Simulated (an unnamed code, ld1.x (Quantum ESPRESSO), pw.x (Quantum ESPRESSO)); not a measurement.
## Equation-of-state test of one ultrasoft potential (Mn)

```
Element                 : manganese (Mn)
Generator               : ld1.x (Quantum ESPRESSO) 7.5
Type                    : ultrasoft
Functional              : LDA (PW92)
Relativity              : scalar-relativistic
Frozen core             : [Ar]
Valence charge          : 7
Reference configuration : 3d5 4s2 4p0
Partial waves           : 4s (bound): rcut 2.35, rcutus 3.00 bohr; 4s channel at 4.35 Ry: rcut 2.35, rcutus 3.00 bohr; 4p (bound, empty): rcut 3.55, rcutus 3.95 bohr; 4p channel at 0.35 Ry: rcut 3.55, rcutus 3.95 bohr; 3d (bound): rcut 1.20, rcutus 1.30 bohr; 3d channel at 0.05 Ry: rcut 1.20, rcutus 1.30 bohr
Local potential         : all-electron potential smoothed inside 1.80 bohr (lloc = -2)
Core correction         : Bessel-smoothed model core inside 1.25 bohr
Augmentation charge     : PSQ, inside the norm-conserving radii
```

Atomic tests: cutoffs needed: 60 Ry and 110 Ry (the cutoffs (Ry, on a coarse ladder) from which the occupation-weighted sum of valence levels, in a spherical-Bessel basis at the reference potential, stays within 10 and 1 mRy of its value at 400 Ry); ghost test: no extra level below or beside the all-electron valence levels (s, p, d, f tested) (spherical-Bessel basis up to 400 Ry, 20 bohr box); configuration tests: 1 of 9 tests not solved or not reliable.

Crystal test: fcc Mn in pw.x 7.5, no spin, 16³ k-points, Fermi–Dirac smearing 0.01 Ry, cutoffs 135/900 Ry. The reference is all-electron LAPW (unnamed code) with the same functional, mesh and smearing; V0 and B0 come from Birch–Murnaghan fits to the pressures at five volumes. Errors are pseudo minus all-electron; Δ is the rms difference of the E(V) curves that follow from these fits, minima aligned, over ±6 % about the mean V0. Mesh and smearing are coarse, so the numbers serve the comparison and aren't converged zero-temperature values; the lattice is a test structure that the element need not adopt. Spin polarisation and strong correlation are left out, which matters for this element.

```json
{"V (Å³/atom)": "9.598", "P all-electron (GPa)": "18.79", "P pseudo (GPa)": "38.40"}
{"V (Å³/atom)": "9.850", "P all-electron (GPa)": "8.78", "P pseudo (GPa)": "28.63"}
{"V (Å³/atom)": "10.103", "P all-electron (GPa)": "0.03", "P pseudo (GPa)": "19.88"}
{"V (Å³/atom)": "10.356", "P all-electron (GPa)": "-7.63", "P pseudo (GPa)": "12.03"}
{"V (Å³/atom)": "10.608", "P all-electron (GPa)": "-14.31", "P pseudo (GPa)": "4.95"}
```

All-electron: a0 = 3.432 Å (V0 = 10.10 Å³/atom), B0 = 326.9 GPa.

Pseudopotential: mean pressure error (GPa): +19.65. The pressure does not cross zero within the volumes sampled, so no fit is given. The largest radius (3.95 bohr) exceeds half the bond length (2.29 bohr), so the spheres overlap, which is one possible source of error among others. This is a poor potential for the solid. Atomic configuration tests: 1 of 9 tests not solved or not reliable.

Q: At the middle volume, how do free energy and pressure move when the wave cutoff is lowered (ecutrho held at 900 Ry)?

A:

```json
{"cutoff (Ry)": "61", "shift of F (meV/atom)": "+92.9", "shift of P (GPa)": "-9.36"}
{"cutoff (Ry)": "81", "shift of F (meV/atom)": "+44.9", "shift of P (GPa)": "-1.40"}
{"cutoff (Ry)": "108", "shift of F (meV/atom)": "+2.2", "shift of P (GPa)": "-0.26"}
```

The run at the middle volume (145 k-points, 7 iterations) took about 28 s on one core of a shared host (Neoverse-V2, 96 threads, 742 GiB, load 47).
